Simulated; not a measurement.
**TePt: single point with PBE**

The system is TePt.

```xyz
2
Lattice="3.9549 0.0000 0.0000 -1.9774 3.4250 0.0000 0.0000 0.0000 3.8598" Properties=species:S:1:pos:R:3 pbc="T T T"
Pt    0.0000    0.0000    0.0000
Te    1.9774    1.1417    1.9299
```

Measurements of this composition are mostly on another form, of space group No. 166.

```yaml
Program: an electronic-structure code
Task: single point
Functional: PBE
Potentials_or_basis: all-electron LAPW, scalar-relativistic
Cutoff: 218 eV (chosen from the basis error)
Basis_error_allowed: 0.001 eV/atom
k_mesh: 8 × 8 × 7
Occupations: fermi-dirac, width 0.05 eV
Spin: no spin polarisation
```

- Pressure: -11.6 GPa
- Band gap on the k mesh: none (metal or under the smearing width)

Stress tensor (GPa, compression positive):
```
 -9.88   0.00   0.00
  0.00  -9.88   0.00
  0.00   0.00 -14.96
```

Levels at points of the mesh, in eV from the Fermi level:
| k point | band 29 | band 30 | band 31 | band 32 | band 33 | band 34 | band 35 | band 36 | band 37 | band 38 |
| --- | --- | --- | --- | --- | --- | --- | --- | --- | --- | --- |
| (0.00, 0.00, 0.00) | -3.04 | -2.06 | -2.06 | -1.46 | 0.45 | 0.92 | 0.92 | 6.18 | 6.57 | 6.57 |
| (0.00, -0.50, 0.00) | -2.82 | -2.24 | -2.17 | -1.42 | -1.11 | 1.48 | 2.42 | 5.46 | 7.18 | 8.02 |

Wall time 28 s on 1 thread of Arm Neoverse V1, with other jobs on the host, peak memory 0.34 GiB.

Spin-orbit coupling is left out, which matters for the levels of Pt, Te.
